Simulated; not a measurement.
Relaxed sheet of PtSe$_{2}$ (a trial structure of the 1H type), cell area A = 11.119 Å²:

```xyz
3
Lattice="3.5832 0.0000 0.0000 -1.7916 3.1031 0.0000 0.0000 0.0000 32.0000" Properties=species:S:1:pos:R:3 pbc="T T F"
Pt    0.0000    0.0000   16.0000
Se    0.0000    2.0688   17.4929
Se    0.0000    2.0688   14.5071
```

These are results of DFT PBE+D3(BJ), scalar-relativistic, plane waves, PAW, not measurements. Settings: cutoff 420 eV, Γ-centred mesh 12×12×1 on the computed 3-atom cell, Gaussian smearing of 0.10 eV; no spin polarisation. The sheet is isolated along c (Coulomb cut-off).

Under biaxial strain, atoms relaxed, stress positive in compression; ΔE is the free energy at this smearing, of which the stress is the derivative:

| strain (%) | σxx (N/m) | σyy (N/m) | ΔE (meV/cell) | thickness (Å) |
| --- | --- | --- | --- | --- |
| -2 | 1.333 | 1.333 | 18.03 | 3.073 |
| +2 | -1.221 | -1.221 | 17.59 | 2.904 |

Q: Which in-plane elastic constants follow from the stresses?

A: With εxx = εyy = ε the tension along x is (C11 + C12)ε. The central difference gives C11 + C12 = (1.333 − (-1.221))/0.04 = 63.9 N/m and C22 + C12 = 63.9 N/m. The layer modulus for a change of area, (C11 + C22 + 2C12)/4, is 31.9 N/m.

Q: Do the energies agree?

A: The second difference [ΔE(−ε) + ΔE(+ε)]/(A·ε²) = (18.03 + 17.59) meV/(11.119 Å² × 0.0004) × 16.02 N/m per eV/Å² = 128.3 N/m should equal C11 + C22 + 2C12 = 127.7 N/m; they differ by 0.5 %, so the two routes agree. The stress in compression and in tension differ in size because of the third-order constants.

Q: The unstrained thickness between the outer atoms is 2.986 Å. How does it respond?

A: d ln t/dε = (2.904 − 3.073)/(2.986 × 0.04) = -1.41: the sheet thins as it is stretched, as its bonds turn towards the plane.

The sheet accommodates strain mainly by changing its bond angles. If the Pt–Se bonds were rigid, the geometry would require a stronger thinning than the calculated -1.41, so the bonds must also lengthen somewhat under tension. Bending the Se–Pt–Se angles generally costs less than stretching the bonds, and this freedom to change thickness keeps the layer modulus at a moderate 31.9 N/m.

The electron count probably contributes to the compliance. Formally, Pt(IV) is d⁶, which fills the t2g shell in octahedral coordination, the arrangement of the familiar 1T form. In a trigonal prism the same count also occupies d levels above the lowest one, with Pt–Se antibonding character, which should weaken the framework compared with 1H sheets of d² metals.

The positive energy changes show resistance to uniform expansion and compression, but not stability against shear, phonon distortions or conversion to 1T. Equibiaxial loading also leaves C11 and C12 unseparated, so neither the in-plane Young's modulus nor the Poisson ratio follows.

Wall times with 3 atoms in the input, where recorded: PBE+D3(BJ) relaxation (5 runs), 42 to 55 s each on 2 threads of Arm Neoverse V2; PBE+D3(BJ) cell relaxation, 67 s on 2 threads of Intel Xeon Platinum 8259CL (Skylake/Cascade Lake). Launch command: `dft run input.yaml --threads 2 --pin off --max-ram 5120MiB --backend cpu --events-out ev --progress --plain --runs-dir out`. The times give a sense of scale, and aren't a controlled comparison. The hosts were shared, so the times are rough. The program was a development build.
